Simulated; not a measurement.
# Ionic part of the dielectric constant of MgTe, mode by mode

These are results of DFT PBE, scalar-relativistic, plane waves, PAW, not measurements. Cutoff 420 eV, 12×12×12 k-points (Γ-centred), fixed occupations. No spin polarisation. Phonons by linear response, acoustic sum rule imposed.

Space group Fm-3m (No. 225), cubic, a = 5.975 Å. Mg is surrounded by 6 Te at 2.99 Å; Te has 6 Mg at 2.99 Å.

It was reached by relaxing an invented guess, and it needn't be the stable form of this composition. Spin–orbit coupling is left out, which matters for heavy elements.

The primitive cell has V = 53.32 Å³ and ε∞,zz = 8.878. Each polar mode adds Δε = (4.92064×10⁷/V)·S/ν² along z, with S its oscillator strength in e²/amu, ν in cm⁻¹ and V in Å³.

Question: From these modes, find each Δε and ε0,zz.
```
ν (cm⁻¹)  S_zz (e²/amu)
  139.22         0.3714
```

Answer:
| ν (cm⁻¹) | Δε |
| --- | --- |
| 139.22 | 17.68 |

The sum is 17.68, so ε0,zz = 26.56; the run's tensor has 26.56.

Question: Where do the longitudinal modes lie for a wave vector along z?

Answer: At 240.81 cm⁻¹. The Lyddane–Sachs–Teller product Π(ν_LO/ν_TO)² = 2.99 agrees with ε0/ε∞ = 2.99.

The PBE phonon run behind this took 5.7 min on one thread of Arm Neoverse V2, with a peak memory of 1.6 GiB. The command was `dft run input.yaml --threads 1 --pin off --max-ram 2560MiB --backend cpu --events-out ev --progress --plain --runs-dir out`. The host was shared with other jobs. The program was a development build.
